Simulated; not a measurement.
Method: DFT PBE, scalar-relativistic, plane waves, PAW. All cells share a 420 eV cutoff and Γ-centred k meshes spaced at most about 0.3 Å⁻¹ (about 0.25 or finer for metals, 2π included). No spin polarisation.

Each guess is relaxed in cell and atoms at zero pressure, on a coarse mesh first where it starts far from rest and then on a converged one. The steps can't lower the symmetry of the start, but it can rise. Energies are static (0 K, no zero-point motion).

Two unrelaxed guesses for BiTe₅:

A.

```xyz
6
Lattice="6.8090 0.0000 0.0000 -3.4045 5.8967 0.0000 0.0000 0.0000 6.1226" Properties=species:S:1:pos:R:3 pbc="T T T"
Bi    0.0000    0.0000    3.0613
Te   -1.1389    1.9726    0.0000
Te    2.2656    3.9241    0.0000
Te    2.2778    0.0000    0.0000
Te    3.4045    1.9656    3.0613
Te    0.0000    3.9312    3.0613
```

B.

```xyz
6
Lattice="3.7101 0.0000 0.0000 0.0000 3.7101 0.0000 0.0000 0.0000 15.7160" Properties=species:S:1:pos:R:3 pbc="T T T"
Bi    1.8551    1.8551    0.0000
Te    1.8551    1.8551    5.2567
Te    1.8551    1.8551   10.4593
Te    0.0000    0.0000    2.7659
Te    0.0000    0.0000   12.9502
Te    0.0000    0.0000    7.8580
```

Question: Do they relax into the same structure? If not, which is lower?

Answer: No. A ends lower, by 100 meV/atom. A: P-62m at 41.0 Å³/atom → P-62m at 31.8 Å³/atom; B: P4/mmm at 36.1 Å³/atom → P4/mmm at 29.4 Å³/atom. Counting Te atoms around Bi (those within 1.25 times the shortest such distance or 1.15 times the sum of covalent radii; a plus sign parts nearer from farther groups), the end of A has Bi 6+6 and the end of B has Bi 8+2. End of A. Conventional cell: a = 7.027 Å, c = 4.468 Å. Around Bi lie 6 Te at 3.25 Å and 6 Te at 4.06 Å; Te on a site of symmetry m2m is surrounded by 4 Te at 3.23 Å and 2 Bi at 3.25 Å; around Te on a site of symmetry -6 lie 6 Te at 3.23 Å. End of B. Conventional cell: a = 3.902 Å, c = 11.600 Å. Bi has 8 Te at 3.34 Å, 4 Bi at 3.90 Å and 2 Te at 3.99 Å; Te on a site of symmetry 4mm has 9 Te at 3.30–3.62 Å, 4 Te at 3.90 Å and 1 Bi at 3.99 Å; Te on a second site of symmetry 4mm has 4 Bi at 3.34 Å, 4 Te at 3.47 Å and 6 Te at 3.76–3.92 Å; 1 more site not described.

Ends held by symmetry can be saddle points. Even the lowest of the cells shown lies +0.13 eV/atom against the elements. Spin–orbit coupling, which can matter for Bi and Te, is left out. In P-62m, P4/mmm an odd number of electrons in the primitive cell allows no gap without spin; a larger cell or a magnetic state could open one. Some types were kept out of the candidates beforehand, so the set may lack a known form.
